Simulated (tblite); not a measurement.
# GFN2-xTB (tblite) on GaP: a test of settings

Aim: start from a run with usual settings and see what each changed setting does to the results.

Program: tblite 0.8.0. Level of theory: GFN2-xTB (tblite), atoms fixed, no spin polarisation. These are calculated values, not measurements.

### Step 1. The starting structure

The structure is hexagonal, space group P6_3mc (No. 186). The conventional cell has a = 3.842 Å, b = 3.842 Å, c = 6.337 Å, α = 90.00°, β = 90.00°, γ = 120.00°. Around Ga (site symmetry 3m) lie 4 P at 2.36 to 2.37 Å. Around P (site symmetry 3m) lie 4 Ga at 2.36 to 2.37 Å.

As a file:

```xyz
4
Lattice="3.8421 0.0000 0.0000 -1.9211 3.3274 0.0000 0.0000 0.0000 6.3370" Properties=species:S:1:pos:R:3 pbc="T T T"
Ga    0.0000    2.2182    0.0037
Ga    1.9211    1.1091    3.1722
P     0.0000    2.2182    2.3726
P     1.9211    1.1091    5.5411
```

The structure type (wurtzite) is imposed and need not be the compound's stable one.

### Step 2. The reference run

The input, run.py:

```python
import json
from ase import Atoms
from ase.build import make_supercell
from ase.units import Bohr, GPa, Hartree
from tblite.interface import Calculator

atoms = Atoms(['Ga', 'Ga', 'P', 'P'],
              cell=[[3.84211418, 0.0, 0.0], [-1.92105709, 3.32736848, 0.0], [0.0, 0.0, 6.33698709]],
              scaled_positions=[[0.333333333, 0.666666667, 0.000590813], [0.666666667, 0.333333333, 0.500590813], [0.333333333, 0.666666667, 0.374409187], [0.666666667, 0.333333333, 0.874409187]],
              pbc=True)
cluster = make_supercell(atoms, [[3, 0, 0], [0, 3, 0], [0, 0, 2]])
calc = Calculator('GFN2-xTB', cluster.numbers, cluster.positions / Bohr, lattice=cluster.cell[:] / Bohr, periodic=cluster.pbc)
calc.set('temperature', 0.02 / Hartree)
calc.set('max-iter', 150)
res = calc.singlepoint()
levels = res.get('orbital-energies') * Hartree
nv = round(res.get('orbital-occupations').sum() / 2)
cells = len(cluster) // len(atoms)
out = {'energy_per_cell': res.get('energy') * Hartree / cells, 'homo': levels[nv - 1], 'lumo': levels[nv],
       'stress': (-res.get('virial') * Hartree / cluster.get_volume() / GPa).tolist(), 'charges': res.get('charges')[:len(atoms)].tolist(), 'electrons': 2 * nv / cells}
json.dump(out, open('results.json', 'w'))
for key, value in out.items():
    print(key, value)
```

On the command line:

```bash
python run.py
```

The log of the run:

```text
------------------------------------------------------------
  cycle        total energy    energy error   density error
------------------------------------------------------------
      1     -131.7545687771  -1.3242138E+02   2.5488188E-01
      2     -135.5129214129  -3.7583526E+00   1.4897632E-01
      3     -135.7277560655  -2.1483465E-01   7.8095359E-02
      4     -135.7214171876   6.3388779E-03   4.7893045E-02
      5     -135.7561413526  -3.4724165E-02   3.3424135E-02
      6     -135.5213054326   2.3483592E-01   4.4623837E-02
      7     -135.7431258864  -2.2182045E-01   1.2653123E-02
      8     -135.7524929967  -9.3671102E-03   5.8575217E-03
      9     -135.7533583275  -8.6533081E-04   1.8705161E-03
     10     -135.7532814013   7.6926167E-05   1.0521290E-03
     11     -135.7534080402  -1.2663886E-04   2.3557173E-04
     12     -135.7534066089   1.4313163E-06   1.6019024E-04
     13     -135.7534088905  -2.2815931E-06   4.2821299E-05
     14     -135.7534088802   1.0238551E-08   4.2306088E-05
     15     -135.7534091160  -2.3581515E-07   1.0545240E-05
------------------------------------------------------------

 total:                                  12.438 sec
energy_per_cell -205.22435664334384
homo -9.056458415244228
lumo -5.990333521940772
stress [[9.26055800233957, -3.140639411794527e-05, 1.6792031249336117e-07], [-3.140639411827865e-05, 9.260521892942633, -9.69489373681148e-08], [1.6792031259755292e-07, -9.6948937324995e-08, 7.875226203002436]]
charges [0.18369100642647962, 0.18370646539053814, -0.18371258762089895, -0.18370747696381234]
electrons 16.0
```

Run time: 13 s. Hardware: 1 thread of Arm Neoverse N1, shared host; peak memory 0.15 GiB.

Gap 3.07 eV; pressure 8.8 GPa. The 72 atoms of the cluster fold only a few k-points onto the zone centre, so gap and energy may not be converged in the cluster's size.

### Step 3. Change: accuracy = 10.0

Edit run.py of step 2 so:

```diff
@@ -14,2 +14,3 @@
 calc.set('max-iter', 150)
+calc.set('accuracy', 10.0)
 res = calc.singlepoint()
```

On the command line:

```bash
python run.py
```

The log of the run:

```text
------------------------------------------------------------
  cycle        total energy    energy error   density error
------------------------------------------------------------
      1     -131.7545676570  -1.3242138E+02   2.5488176E-01
      2     -135.5129209799  -3.7583533E+00   1.4897738E-01
      3     -135.7277561168  -2.1483514E-01   7.8096066E-02
      4     -135.7214163942   6.3397226E-03   4.7893713E-02
      5     -135.7561412485  -3.4724854E-02   3.3424887E-02
      6     -135.5213054431   2.3483581E-01   4.4623737E-02
      7     -135.7431229518  -2.2181751E-01   1.2653899E-02
      8     -135.7524923091  -9.3693573E-03   5.8575720E-03
      9     -135.7533577324  -8.6542334E-04   1.8705064E-03
     10     -135.7532808038   7.6928669E-05   1.0521354E-03
     11     -135.7534074447  -1.2664096E-04   2.3557432E-04
     12     -135.7534060137   1.4310140E-06   1.6018795E-04
------------------------------------------------------------

 total:                                  10.237 sec
energy_per_cell -205.22435195345136
homo -9.057899723428521
lumo -5.991718060909842
stress [[9.251060160769418, -3.1354103690454326e-05, 1.6761956716036727e-07], [-3.135410369087398e-05, 9.251024111762572, -9.677517667099858e-08], [1.67619567217238e-07, -9.67751766184956e-08, 7.865746993009375]]
charges [0.18397415580633825, 0.18397418681978828, -0.18400820441508578, -0.1840066352774479]
electrons 16.0
```

Wall time 11 s (1 thread of Arm Neoverse N1, shared host); peak memory 0.15 GiB.

Against the reference run the gap moves by 0.00 eV and the energy by 0.0 meV/atom.

### Step 4. Change: mixer-damping = 0.1

Edit run.py of step 3 so:

```diff
@@ -14,3 +14,3 @@
 calc.set('max-iter', 150)
-calc.set('accuracy', 10.0)
+calc.set('mixer-damping', 0.1)
 res = calc.singlepoint()
```

On the command line:

```bash
python run.py
```

The log of the run:

```text
------------------------------------------------------------
  cycle        total energy    energy error   density error
------------------------------------------------------------
      1     -131.7545687771  -1.3242138E+02   2.5488188E-01
      2     -133.4587694472  -1.7042007E+00   2.1581407E-01
      3     -135.5905029300  -2.1317335E+00   1.3046727E-01
      4     -132.6106969841   2.9798059E+00   1.5503328E-01
      5     -133.7074396106  -1.0967426E+00   1.2349448E-01
      6     -133.6638800880   4.3559523E-02   1.2420044E-01
      7     -135.6836348924  -2.0197548E+00   3.7253246E-02
      8     -135.7384835410  -5.4848649E-02   3.4921723E-02
      9     -135.7480917276  -9.6081866E-03   1.3629819E-02
     10     -135.7453584357   2.7332919E-03   1.1361100E-02
     11     -135.7214886898   2.3869746E-02   1.6235650E-02
     12     -135.7464127381  -2.4924048E-02   7.4901608E-03
     13     -135.7533485167  -6.9357786E-03   9.2569594E-04
     14     -135.7534050808  -5.6564118E-05   3.0927894E-04
     15     -135.7533999763   5.1045047E-06   2.9353206E-04
     16     -135.7534043720  -4.3956605E-06   1.8720097E-04
     17     -135.7534078304  -3.4584158E-06   9.7423471E-05
     18     -135.7534084658  -6.3545036E-07   6.9764108E-05
     19     -135.7534088893  -4.2346377E-07   4.2147923E-05
     20     -135.7534091116  -2.2234056E-07   1.0762466E-05
------------------------------------------------------------

 total:                                  13.366 sec
energy_per_cell -205.22435663669455
homo -9.05643989977108
lumo -5.990311370369022
stress [[9.260682971835571, -3.140783495337494e-05, 1.6788076655325028e-07], [-3.140783495373151e-05, 9.26064686077544, -9.69260746318474e-08], [1.6788076658158642e-07, -9.692607456976946e-08, 7.875350754610832]]
charges [0.18369028281288902, 0.1837049121601485, -0.18371086180700072, -0.18370665641907857]
electrons 16.0
```

It took 14 s on 1 thread of Arm Neoverse N1, shared host; peak memory 0.15 GiB.

Against the reference run the gap moves by 0.00 eV and the energy by 0.0 meV/atom.

### Step 5. Change: mixer-damping = 0.7

Edit run.py of step 4 so:

```diff
@@ -14,3 +14,3 @@
 calc.set('max-iter', 150)
-calc.set('mixer-damping', 0.1)
+calc.set('mixer-damping', 0.7)
 res = calc.singlepoint()
```

On the command line:

```bash
python run.py
```

The log of the run:

```text
------------------------------------------------------------
  cycle        total energy    energy error   density error
------------------------------------------------------------
      1     -131.7545687771  -1.3242138E+02   2.5488188E-01
      2     -130.3270903677   1.4274784E+00   2.4930201E-01
      3     -135.4084507137  -5.0813603E+00   5.9343897E-02
      4     -135.5303494225  -1.2189871E-01   6.5366868E-02
      5     -135.7280716791  -1.9772226E-01   4.1544530E-02
      6     -135.7143080382   1.3763641E-02   2.3451393E-02
      7     -135.7516018824  -3.7293844E-02   1.0313592E-02
      8     -135.7529562765  -1.3543941E-03   7.8151099E-03
      9     -135.7534346054  -4.7832888E-04   2.4042847E-03
     10     -135.7534062766   2.8328803E-05   4.9877475E-04
     11     -135.7534090503  -2.7736529E-06   8.2915783E-05
     12     -135.7534090570  -6.7274470E-09   6.4446138E-05
     13     -135.7534091036  -4.6617686E-08   1.5803447E-05
------------------------------------------------------------

 total:                                  12.023 sec
energy_per_cell -205.2243566245575
homo -9.056645887152198
lumo -5.990500753969486
stress [[9.259167883783235, -3.1402021829133304e-05, 1.6833373166493403e-07], [-3.140202182943775e-05, 9.259131779434686, -9.718756827546368e-08], [1.6833373167090926e-07, -9.718756833283212e-08, 7.873832166498413]]
charges [0.18374364023184842, 0.18376862480711198, -0.18376501995135144, -0.18376560515312193]
electrons 16.0
```

Run time: 13 s. Hardware: 1 thread of Arm Neoverse N1, shared host; peak memory 0.15 GiB.

Against the reference run the gap moves by 0.00 eV and the energy by 0.0 meV/atom.

### Step 6. Change: charge = 2.0

Edit run.py of step 5 so:

```diff
@@ -11,6 +11,5 @@
 cluster = make_supercell(atoms, [[3, 0, 0], [0, 3, 0], [0, 0, 2]])
-calc = Calculator('GFN2-xTB', cluster.numbers, cluster.positions / Bohr, lattice=cluster.cell[:] / Bohr, periodic=cluster.pbc)
+calc = Calculator('GFN2-xTB', cluster.numbers, cluster.positions / Bohr, lattice=cluster.cell[:] / Bohr, charge=2.0, periodic=cluster.pbc)
 calc.set('temperature', 0.02 / Hartree)
 calc.set('max-iter', 150)
-calc.set('mixer-damping', 0.7)
 res = calc.singlepoint()
```

On the command line:

```bash
python run.py
```

The log of the run:

```text
------------------------------------------------------------
  cycle        total energy    energy error   density error
------------------------------------------------------------
      1     -130.4137261433  -1.3108054E+02   2.5205580E-01
      2     -134.7371460933  -4.3234200E+00   1.5405843E-01
      3     -135.0316934263  -2.9454733E-01   8.2264636E-02
      4     -135.0164883385   1.5205088E-02   4.6983683E-02
      5     -135.0535201158  -3.7031777E-02   3.1586047E-02
      6     -134.8820535866   1.7146653E-01   3.8945242E-02
      7     -135.0343918476  -1.5233826E-01   1.8427940E-02
      8     -135.0145101517   1.9881696E-02   1.8807717E-02
      9     -135.0506873969  -3.6177245E-02   3.6973955E-03
     10     -135.0508242794  -1.3688244E-04   1.7545246E-03
     11     -135.0508167086   7.5707988E-06   1.1427858E-03
     12     -135.0509364042  -1.1969561E-04   5.0354790E-04
     13     -135.0509559455  -1.9541311E-05   1.5380897E-04
     14     -135.0509567615  -8.1598384E-07   5.4708792E-05
     15     -135.0509568558  -9.4370819E-08   2.6989240E-05
     16     -135.0509568897  -3.3867650E-08   1.3688045E-05
------------------------------------------------------------

 total:                                  12.573 sec
energy_per_cell -204.162428938124
homo -10.130977747876955
lumo -10.119298440177534
stress [[8.449898541893006, -2.038459096246488e-05, 1.116655148535045e-07], [-2.0384590962936833e-05, 8.449875151037281, -6.447017415818135e-08], [1.1166551492375734e-07, -6.447017415905848e-08, 6.920288958192]]
charges [0.20274614614149022, 0.2027575031045301, -0.14720090148283504, -0.14720786284054715]
electrons 15.88888888888889
```

Run time: 13 s. Hardware: 1 thread of Arm Neoverse N1, shared host; peak memory 0.15 GiB.

A charged periodic cell is another system, so nothing is compared.

### Step 7. Change: cluster = 1x1x1

Edit run.py of step 6 so:

```diff
@@ -10,4 +10,4 @@
               pbc=True)
-cluster = make_supercell(atoms, [[3, 0, 0], [0, 3, 0], [0, 0, 2]])
-calc = Calculator('GFN2-xTB', cluster.numbers, cluster.positions / Bohr, lattice=cluster.cell[:] / Bohr, charge=2.0, periodic=cluster.pbc)
+cluster = make_supercell(atoms, [[1, 0, 0], [0, 1, 0], [0, 0, 1]])
+calc = Calculator('GFN2-xTB', cluster.numbers, cluster.positions / Bohr, lattice=cluster.cell[:] / Bohr, periodic=cluster.pbc)
 calc.set('temperature', 0.02 / Hartree)
```

On the command line:

```bash
python run.py
```

The log of the run:

```text
------------------------------------------------------------
  cycle        total energy    energy error   density error
------------------------------------------------------------
      1     -6.254582521722  -6.2916278E+00   4.7187543E-01
      2     -6.922075689940  -6.6749317E-01   5.4051074E-01
      3     -6.957558609289  -3.5482919E-02   3.5063889E-01
      4     -6.968833443401  -1.1274834E-02   1.0013064E-01
      5     -6.965406570241   3.4268732E-03   1.3554878E-01
      6     -6.941905277509   2.3501293E-02   1.0738559E-01
      7     -6.969694098606  -2.7788821E-02   9.0408879E-02
      8     -6.968853008856   8.4108975E-04   3.7270921E-02
      9     -6.974667364803  -5.8143559E-03   1.3250118E-02
     10     -6.975280783601  -6.1341880E-04   9.5022264E-03
     11     -6.975294601330  -1.3817729E-05   8.4950289E-03
     12     -6.975289506658   5.0946716E-06   1.1967150E-03
     13     -6.975297579388  -8.0727294E-06   5.8291278E-04
     14     -6.975297632289  -5.2901028E-08   1.0905977E-04
     15     -6.975297685567  -5.3278125E-08   1.4555439E-04
     16     -6.975297690114  -4.5473083E-09   5.6635391E-05
     17     -6.975297691279  -1.1651959E-09   5.4237596E-06
------------------------------------------------------------

 total:                                   0.664 sec
energy_per_cell -189.8075181122795
homo -9.055168579459943
lumo -6.387821694084411
stress [[40.527246617008764, -0.00014261524037399083, 1.1180994745603086e-06], [-0.00014261524037393575, 40.527081957455145, -6.453418687896821e-07], [1.1180994742284301e-06, -6.453418682534184e-07, -10.573484089599985]]
charges [0.446223755489061, 0.4462776754138873, -0.4462841356886005, -0.44621729521435105]
electrons 16.0
```

Run time: 1.5 s. Hardware: 1 thread of Arm Neoverse N1, shared host; peak memory 0.092 GiB.

Against the reference run the gap moves by -0.40 eV and the energy by +3854.2 meV/atom. One cell at the zone centre alone can't describe the crystal.

### Step 8. What moved

| change | ends | gap (eV) | energy (meV/atom) | pressure (GPa) | time |
| --- | --- | --- | --- | --- | --- |
| none | converged | 3.07 | 0 | 8.8 | 13 s |
| accuracy = 10.0 | converged | 0.00 | 0.0 | 0.0 | 11 s |
| mixer-damping = 0.1 | converged | 0.00 | 0.0 | 0.0 | 14 s |
| mixer-damping = 0.7 | converged | 0.00 | 0.0 | 0.0 | 13 s |
| charge = 2.0 | converged | – | – | – | 13 s |
| cluster = 1x1x1 | converged | -0.40 | +3854.2 | +14.7 | 1.5 s |

The first row holds values, the others changes from it. Keys are the program's: temperature in eV (tblite) or K (CP2K), cutoffs in Ry, CUTOFP in Å. Among the numerical settings, cluster = 1x1x1 moves the energy most (+3854.2 meV/atom). The changed runs test settings; they are no properties of the crystal.
